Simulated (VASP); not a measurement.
# Ca2Se (I4/mcm) in VASP: notebook

Runs on Ca2Se. Level: PBE. Tasks: single point, relaxation of cell and atoms.

All numbers are computed with VASP 6.6.1; they aren't measurements. Logs are shortened: lines on timing, memory, paths and dates and some standing lists are left out, and cuts for length are marked.

## Step 1: The cell of the first run

Symmetry: I4/mcm, No. 140, tetragonal system. Conventional cell: a = 7.008 Å, b = 7.008 Å, c = 7.326 Å, α = 90.00°, β = 90.00°, γ = 90.00°. Ca (site symmetry m2m) has 4 Se at 3.14 Å and 4 Ca at 3.60 Å as nearest neighbours. Around Se (site symmetry 422) lie 8 Ca at 3.14 Å.

The cell was built by a generator and needn't be a form met in nature.

## Step 2: Single point, PBE (species swapped into the FeSn2 type (I4/mcm, No. 140))

INCAR

```
PREC = Accurate ; ENCUT = 520
EDIFF = 1E-6 ; ISMEAR = 0
SIGMA = 0.1 ; LREAL = F
LASPH = T ; NELM = 100
ALGO = Fast ; ISIF = 2
LWAVE = F ; LCHARG = F
GGA = PE ; NBANDS = 35
```

KPOINTS

```
regular mesh
0
Gamma
  8 8 8
```

POSCAR

```
Ca2Se
1.0
   -3.5037823884      3.5037823884      3.6628224008
    3.5037823884     -3.5037823884      3.6628224008
    3.5037823884      3.5037823884     -3.6628224008
Ca Se
4 2
Direct
    0.1912303338      0.6912303338      0.8824606676
    0.6912303338      0.8087696662      0.5000000000
    0.8087696662      0.3087696662      0.1175393324
    0.3087696662      0.1912303338      0.5000000000
    0.7500000000      0.7500000000      0.0000000000
    0.2500000000      0.2500000000      0.0000000000
```

Potentials or basis: VASP PAW PBE potentials, release 64 (Ca_sv, Se).

Command:

```console
cat potpaw_PBE.64/Ca_sv/POTCAR potpaw_PBE.64/Se/POTCAR > POTCAR
mpirun -np 1 vasp_std > vasp.out
```

OUTCAR:

```text
PREC = Accurate
   ENCUT = 520
   EDIFF = 1E-6
   ISMEAR = 0
   LREAL = F
   LASPH = T
   NELM = 100
   ISIF = 2
   GGA = PE

 ion  position               nearest neighbor table
   1  0.191  0.691  0.882-
   2  0.691  0.809  0.500-
   3  0.809  0.309  0.118-
   4  0.309  0.191  0.500-
   5  0.750  0.750  0.000-
   6  0.250  0.250  0.000-

  LATTYP: Found a body centered tetragonal cell.
 ALAT       =     7.0075647768
 C/A-ratio  =     1.0453909503

  Lattice vectors:

 A1 = (  -3.5037823884,   3.5037823884,   3.6628224008)
 A2 = (   3.5037823884,  -3.5037823884,   3.6628224008)
 A3 = (   3.5037823884,   3.5037823884,  -3.6628224008)

Analysis of symmetry for initial positions (statically):
=====================================================================
 Subroutine PRICEL returns:
 Original cell was already a primitive cell.

 Routine SETGRP: Setting up the symmetry group for a
 body centered tetragonal supercell.

 Subroutine GETGRP returns: Found 16 space group operations
 (whereof  8 operations were pure point group operations)
 out of a pool of 16 trial point group operations.

The static configuration has the point symmetry C_4h.
 The point group associated with its full space group is D_4h.

Analysis of symmetry for dynamics (positions and initial velocities):
=====================================================================
 Subroutine PRICEL returns:
 Original cell was already a primitive cell.

 Routine SETGRP: Setting up the symmetry group for a
 body centered tetragonal supercell.

 Subroutine GETGRP returns: Found 16 space group operations
 (whereof  8 operations were pure point group operations)
 out of a pool of 16 trial point group operations.

The dynamic configuration has the point symmetry C_4h.
 The point group associated with its full space group is D_4h.

 Subroutine INISYM returns: Found 16 space group operations
 (whereof  8 operations are pure point group operations),
 and found     1 'primitive' translations

----------------------------------------------------------------------------------------

                                     Primitive cell

  volume of cell :     179.8664

  direct lattice vectors                    reciprocal lattice vectors
    -3.503782388  3.503782388  3.662822401     0.000000000  0.142702926  0.136506755
     3.503782388 -3.503782388  3.662822401     0.142702926  0.000000000  0.136506755
     3.503782388  3.503782388 -3.662822401     0.142702926  0.142702926  0.000000000

  length of vectors
     6.161919343  6.161919343  6.161919343     0.197479668  0.197479668  0.201812414

  position of ions in fractional coordinates (direct lattice)
     0.191230334  0.691230334  0.882460668
     0.691230334  0.808769666  0.500000000
     0.808769666  0.308769666  0.117539332
     0.308769666  0.191230334  0.500000000
     0.750000000  0.750000000  0.000000000
     0.250000000  0.250000000  0.000000000

  ion indices of the primitive-cell ions
   primitive index   ion index
                 1           1
                 2           2
                 3           3
                 4           4
                 5           5
                 6           6

----------------------------------------------------------------------------------------

 KPOINTS: regular mesh

Automatic generation of k-mesh.
 Grid dimensions read from file:
 generate k-points for:    8    8    8

 Generating k-lattice:

  Cartesian coordinates                     Fractional coordinates (reciprocal lattice)
     0.000000000  0.017837866  0.017063344     0.125000000  0.000000000  0.000000000
     0.017837866  0.000000000  0.017063344     0.000000000  0.125000000  0.000000000
     0.017837866  0.017837866  0.000000000     0.000000000  0.000000000  0.125000000

  Length of vectors
     0.024684959  0.024684959  0.025226552

  Shift w.r.t. Gamma in fractional coordinates (k-lattice)
     0.000000000  0.000000000  0.000000000

 Subroutine IBZKPT returns following result:
 ===========================================

 Found     59 irreducible k-points:

 Following reciprocal coordinates:
            Coordinates               Weight
  0.000000  0.000000  0.000000      1.000000
  0.125000  0.000000  0.000000      8.000000
  0.250000  0.000000  0.000000      8.000000
  0.375000 -0.000000  0.000000      8.000000
  0.500000  0.000000  0.000000      4.000000
  0.125000  0.125000  0.000000      8.000000
[... 16 lines left out ...]
  0.250000  0.125000  0.125000     16.000000
  0.375000  0.125000  0.125000      8.000000
 [... further k-points ...]
   k-points           NKPTS =     59   k-points in BZ     NKDIM =     59   number of bands    NBANDS=     35
   number of dos      NEDOS =    301   number of ions     NIONS =      6
   total plane-waves  NPLWV = 110592
   dimension x,y,z NGX =    48 NGY =   48 NGZ =   48
   dimension x,y,z NGXF=    96 NGYF=   96 NGZF=   96
   ions per type =               4   2
   NGX,Y,Z   is equivalent  to a cutoff of  12.95, 12.95, 12.95 a.u.
   NGXF,Y,Z  is equivalent  to a cutoff of  25.90, 25.90, 25.90 a.u.
 SYSTEM =  unknown system
   PREC   = accura    normal or accurate (medium, high low for compatibility)
   ISTART =      0    job   : 0-new  1-cont  2-samecut
   ICHARG =      2    charge: 1-file 2-atom 10-const
   ISPIN  =      1    spin polarized calculation?
   LNONCOLLINEAR =      F non collinear calculations
   LSORBIT =      F    spin-orbit coupling
   LASPH  =      T    aspherical Exc in radial PAW
   ENCUT  =  520.0 eV  38.22 Ry    6.18 a.u.  11.46 11.46 11.46*2*pi/ulx,y,z
   NELM   =    100;   NELMIN=  2; NELMDL= -5     # of ELM steps
   EDIFF  = 0.1E-05   stopping-criterion for ELM
   LREAL  =      F    real-space projection
   EDIFFG = 0.1E-04   stopping-criterion for IOM
   NSW    =      0    number of steps for IOM
   IBRION =     -1    ionic relax: 0-MD 1-quasi-New 2-CG
   NFREE  =      0    steps in history (QN), initial steepest desc. (CG)
   ISIF   =      2    stress and relaxation
   ISYM   =      2    0-nonsym 1-usesym 2-fastsym
   POTIM  = 0.5000    time-step for ionic-motion
   TEBEG  =    0.0;   TEEND  =   0.0 temperature during run
   PSTRESS=    0.0 pullay stress
   NELECT =      52.0000    total number of electrons
   NUPDOWN=      -1.0000    fix difference up-down
   EMIN   =  10.00;   EMAX   =-10.00  energy-range for DOS
   EFERMI =   0.00;   METHOD = LEGACY
   ISMEAR =     0;   SIGMA  =   0.10  broadening in eV -4-tet -1-fermi 0-gaus
   EFERMI_NEDOS =   21; number of points for ismear=-14 and -15
   IALGO  =     68    algorithm
   IMIX   =      4    mixing-type and parameters
     AMIX     =   0.40;   BMIX     =  1.00
     AMIX_MAG =   1.60;   BMIX_MAG =  1.00
  volume/ion in A,a.u.               =      29.98       202.30
  Fermi-wavevector in a.u.,A,eV,Ry     =   1.082495  2.045619 15.943246  1.171795
  Thomas-Fermi vector in A             =   2.218538
   LORBIT       =      0    0 simple, 1 ext, 2 COOP (PROOUT), +10 PAW based schemes
   GGA     = PE    functional components
   LHFCALC =     F    Hartree Fock is set to
   AEXX    =    0.0000 exact exchange contribution
   IVDW    =     0    specifies the selected vdW correction
   LEPSILON=     F    determine dielectric tensor
   LRPA    =     F    only Hartree local field effects (RPA)
 non-spin polarized calculation
 RMM-DIIS sequential band-by-band and
 Gauss-broadening in eV      SIGMA  =   0.10
  energy-cutoff  :      520.00
  volume of cell :      179.87
 maximum number of plane-waves:      4876
 NGX is ok and might be reduce to    48
   NGX = 23   NGY = 23   NGZ = 23

 number of electron      51.9999997 magnetization

 Free energy of the ion-electron system (eV)
  ---------------------------------------------------
  ext. energy  EPLUGINS =         0.00000000
  ---------------------------------------------------
  free energy    TOTEN  =       -21.22069764 eV

  energy without entropy =      -21.21000094  energy(sigma->0) =      -21.21534929

 E-fermi :   3.7384     XC(G=0):  -8.7167

 val. band max:        3.7243965592   @ k =   0.5000   0.5000   0.1250
 cond. band min:       3.7661040338   @ k =   0.5000   0.3750   0.0000
 fundamental gap:      0.0417074746
 Fermi energy:         3.7384471064

 k-point     1 :       0.0000    0.0000    0.0000
  band No.  band energies     occupation
      1     -38.2735      2.00000
      2     -38.2496      2.00000
      3     -38.2496      2.00000
      4     -38.2447      2.00000
      5     -19.3871      2.00000
      6     -19.3524      2.00000
[... 27 lines left out ...]
     34       6.5669      0.00000
     35       6.5963      0.00000

 k-point     2 :       0.1250    0.0000    0.0000
  band No.  band energies     occupation
      1     -38.2726      2.00000
      2     -38.2505      2.00000
      3     -38.2494      2.00000
      4     -38.2449      2.00000
      5     -19.3866      2.00000
      6     -19.3555      2.00000
[... 27 lines left out ...]
     34       6.3256      0.00000
     35       6.4825      0.00000

 k-point     3 :       0.2500    0.0000    0.0000
  band No.  band energies     occupation
      1     -38.2699      2.00000
      2     -38.2531      2.00000
      3     -38.2489      2.00000
      4     -38.2454      2.00000
      5     -19.3857      2.00000
      6     -19.3628      2.00000
[... 27 lines left out ...]
     34       6.2612      0.00000
     35       6.5977      0.00000

 k-point     4 :       0.3750   -0.0000    0.0000
  band No.  band energies     occupation
      1     -38.2660      2.00000
      2     -38.2569      2.00000
      3     -38.2482      2.00000
      4     -38.2463      2.00000
      5     -19.3835      2.00000
      6     -19.3713      2.00000
[... 27 lines left out ...]
     34       6.1547      0.00000
     35       6.3717      0.00000

 k-point     5 :       0.5000    0.0000    0.0000
  band No.  band energies     occupation
      1     -38.2614      2.00000
      2     -38.2614      2.00000
      3     -38.2472      2.00000
      4     -38.2472      2.00000
      5     -19.3787      2.00000
      6     -19.3787      2.00000
[... 638 lines left out ...]
 k-point    22 :       0.1250    0.1250    0.1250
  band No.  band energies     occupation
      1     -38.2675      2.00000
      2     -38.2522      2.00000
      3     -38.2506      2.00000
      4     -38.2470      2.00000
      5     -19.3729      2.00000
      6     -19.3582      2.00000
[... 27 lines left out ...]
     34       6.2811      0.00000
     35       6.4903      0.00000

 k-point    23 :       0.2500    0.1250    0.1250
  band No.  band energies     occupation
      1     -38.2638      2.00000
      2     -38.2553      2.00000
      3     -38.2502      2.00000
      4     -38.2481      2.00000
      5     -19.3672      2.00000
      6     -19.3576      2.00000
[... 27 lines left out ...]
     34       6.2323      0.00000
     35       6.4753      0.00000

 k-point    24 :       0.3750    0.1250    0.1250
  band No.  band energies     occupation
      1     -38.2595      2.00000
      2     -38.2595      2.00000
      3     -38.2492      2.00000
      4     -38.2492      2.00000
      5     -19.3616      2.00000
      6     -19.3616      2.00000
[... 27 lines left out ...]
     34       5.9622      0.00000
     35       6.5105      0.00000

 [... further k-points ...]

------------------------ aborting loop because EDIFF is reached ----------------------------------------

  FORCE on cell =-STRESS in cart. coord.  units (eV):
  Direction    XX          YY          ZZ          XY          YZ          ZX
  --------------------------------------------------------------------------------------
  -------------------------------------------------------------------------------------
  Total        0.0935095      0.0935095      0.0818351      0.0000000      0.0000000      0.0000000
  in kB        0.8329448      0.8329448      0.7289536      0.0000000      0.0000000      0.0000000
  external PRESSURE =       0.7982811 kB  Pullay stress =       0.0000000 kB

 VOLUME and BASIS-vectors are now :
 -----------------------------------------------------------------------------
  energy-cutoff  :      520.00
  volume of cell :      179.87
      direct lattice vectors                 reciprocal lattice vectors
    -3.503782388  3.503782388  3.662822401     0.000000000  0.142702926  0.136506755
     3.503782388 -3.503782388  3.662822401     0.142702926  0.000000000  0.136506755
     3.503782388  3.503782388 -3.662822401     0.142702926  0.142702926  0.000000000

 POSITION                                       TOTAL-FORCE (eV/Angst)
 -----------------------------------------------------------------------------------
      4.84384      1.34006      0.00000        -0.001785     -0.001785      0.000000
      2.16372      1.34006      3.66282         0.001785     -0.001785      0.000000
     -1.34006      2.16372      3.66282         0.001785      0.001785     -0.000000
      1.34006      2.16372     -0.00000        -0.001785      0.001785      0.000000
      0.00000      0.00000      5.49423        -0.000000     -0.000000      0.000000
      0.00000      0.00000      1.83141        -0.000000      0.000000      0.000000
 -----------------------------------------------------------------------------------
    total drift:                               -0.000000      0.000000      0.000000

  FREE ENERGIE OF THE ION-ELECTRON SYSTEM (eV)
  ---------------------------------------------------
  free  energy   TOTEN  =       -21.2206976392 eV

  energy  without entropy=      -21.2100009410  energy(sigma->0) =      -21.21534929
```

Wall time 12 min (1 thread of Intel Xeon Platinum 8488C (Sapphire Rapids), shared host); peak memory 0.51 GiB.

What came out:

```
Free energy            : -21.2207 eV
Pressure               : 0.1 GPa
Band gap on the k mesh : none (metal or under the smearing width)
```

Forces in eV/Å, atoms in the order of the input:
```
Ca  -0.002 -0.002  0.000
Ca   0.002 -0.002  0.000
Ca   0.002  0.002  0.000
Ca  -0.002  0.002  0.000
Se   0.000  0.000  0.000
Se   0.000  0.000  0.000
```

Levels at points of the mesh, in eV from the Fermi level:
```
           k point  band 23  band 24  band 25  band 26  band 27  band 28  band 29  band 30
(0.00, 0.00, 0.00)    -3.70    -2.38    -1.82    -0.39     0.16     0.16     0.53     0.68
(0.50, 0.00, 0.00)    -3.73    -3.73    -0.53    -0.53     0.52     0.52     1.26     1.26
(0.50, 0.50, 0.00)    -3.62    -2.09    -0.37    -0.30    -0.15     0.40     1.09     1.86
(0.50, 0.50, 0.50)    -3.70    -2.28    -0.90    -0.23     0.72     1.41     1.55     1.55
```

## Step 3: Relaxation of cell and atoms, PBE (species swapped into the FeSn2 type (I4/mcm, No. 140))

INCAR

```
SYSTEM = Ca2Se
PREC     = Accurate       ! precision mode
ENCUT    = 600            ! plane-wave cutoff, eV
EDIFF    = 1E-6           ! SCF threshold, eV
ISMEAR   = 0              ! smearing method
SIGMA    = 0.1            ! smearing width, eV
LREAL    = .False.        ! projectors in reciprocal space
LASPH    = .True.         ! aspherical terms in the spheres
NELM     = 100            ! most SCF steps
ALGO     = Normal         ! electronic algorithm
ISIF     = 3              ! what is computed and relaxed
LWAVE    = .False.        ! write WAVECAR
LCHARG   = .False.        ! write CHGCAR
GGA      = PE             ! functional
IBRION   = 2              ! ionic algorithm
NSW      = 90             ! ionic steps
EDIFFG   = -0.04          ! ionic threshold
```

KPOINTS

```
regular mesh
0
Gamma
  4 4 4
  0 0 0
```

POSCAR

```
Ca2Se
1.0
   -3.4049905800      3.4049905800      2.7727767500
    3.4049905800     -3.4049905800      2.7727767500
    3.4049905800      3.4049905800     -2.7727767500
Ca Se
4 2
Direct
    0.1611200000      0.6611200000      0.8222400000
    0.6611200000      0.8388800000      0.5000000000
    0.8388800000      0.3388800000      0.1777600000
    0.3388800000      0.1611200000      0.5000000000
    0.7500000000      0.7500000000      0.0000000000
    0.2500000000      0.2500000000      0.0000000000
```

Potentials or basis: VASP PAW PBE potentials, release 64 (Ca_sv, Se).

Command:

```console
cat potpaw_PBE.64/Ca_sv/POTCAR potpaw_PBE.64/Se/POTCAR > POTCAR
mpirun -np 1 vasp_std > vasp.out
```

It took 16 min on 1 thread of Intel Xeon Platinum 8259CL at 2.50GHz (Skylake/Cascade Lake), shared host; peak memory 0.37 GiB.

The run converged. Its results:

```
Free energy                            : -21.2197 eV
Relaxed volume                         : 30.10 Å³/atom
Relaxed cell                           : a = 6.170 Å, b = 6.170 Å, c = 6.170 Å, α = 110.73°, β = 110.73°, γ = 106.99°
Space group after relaxing (to 0.05 Å) : I4/mcm (No. 140)
Energy gained by relaxing              : 651.4 meV/atom
Ionic steps                            : 13
Pressure after relaxing                : 0.0 GPa
Largest force after relaxing           : 0.004 eV/Å
Band gap on the k mesh                 : none (metal or under the smearing width)
```

Forces on the atoms (eV/Å):
```
Ca   0.003  0.003  0.000
Ca  -0.003  0.003  0.000
Ca  -0.003 -0.003  0.000
Ca   0.003 -0.003  0.000
Se   0.000  0.000  0.000
Se   0.000  0.000  0.000
```

The path:
| step | energy change (eV) | largest force (eV/Å) | pressure (GPa) | volume (Å³) |
| --- | --- | --- | --- | --- |
| 1 | 0.0000 | 0.6893 | 19.50 | 128.59 |
| 2 | -2.8691 | 0.5920 | -0.44 | 183.18 |
| 3 | -2.8680 | 0.5919 | -1.88 | 193.59 |
| 4 | -2.8798 | 0.5937 | -1.30 | 189.11 |
| 5 | -3.4162 | 0.6909 | -1.23 | 187.97 |
| 6 | -3.5830 | 0.7129 | -1.05 | 186.94 |
| 7 | -3.5925 | 0.7383 | -0.33 | 184.11 |
| 8 | -3.6375 | 0.7326 | -0.74 | 185.63 |
| 9 | -3.7765 | 0.5021 | 0.00 | 180.65 |
| 10 | -3.8502 | 0.1579 | 1.64 | 172.19 |
| 11 | -3.9060 | 0.0292 | -0.07 | 180.76 |
| 12 | -3.9072 | 0.0096 | 0.13 | 179.63 |
| 13 | -3.9085 | 0.0041 | -0.03 | 180.59 |

Final structure:
```cif
data_structure
_symmetry_space_group_name_H-M 'P 1'
_symmetry_Int_Tables_number 1
_cell_length_a 6.1703
_cell_length_b 6.1703
_cell_length_c 6.1703
_cell_angle_alpha 110.725
_cell_angle_beta 110.725
_cell_angle_gamma 106.992
_cell_volume 180.59
loop_
_atom_site_label
_atom_site_type_symbol
_atom_site_fract_x
_atom_site_fract_y
_atom_site_fract_z
_atom_site_occupancy
Ca1 Ca 0.19107 0.69107 0.88215 1
Ca2 Ca 0.69107 0.80893 0.50000 1
Ca3 Ca 0.80893 0.30893 0.11785 1
Ca4 Ca 0.30893 0.19107 0.50000 1
Se1 Se 0.75000 0.75000 0.00000 1
Se2 Se 0.25000 0.25000 0.00000 1
```

Levels at points of the mesh, in eV from the Fermi level:
```tsv
k point	band 23	band 24	band 25	band 26	band 27	band 28	band 29	band 30
(0.00, 0.00, 0.00)	-3.69	-2.38	-1.82	-0.38	0.17	0.17	0.54	0.69
(0.50, 0.00, 0.00)	-3.72	-3.72	-0.53	-0.53	0.53	0.53	1.26	1.26
(0.50, 0.50, 0.00)	-3.60	-2.08	-0.36	-0.30	-0.15	0.40	1.09	1.88
(0.50, 0.50, 0.50)	-3.68	-2.28	-0.90	-0.23	0.72	1.41	1.56	1.56
```

Caveat: the k mesh is coarse (spacing up to 0.37 Å⁻¹), so the values aren't converged; the volume moved by over 15 % at a fixed basis, so the end points are rough.
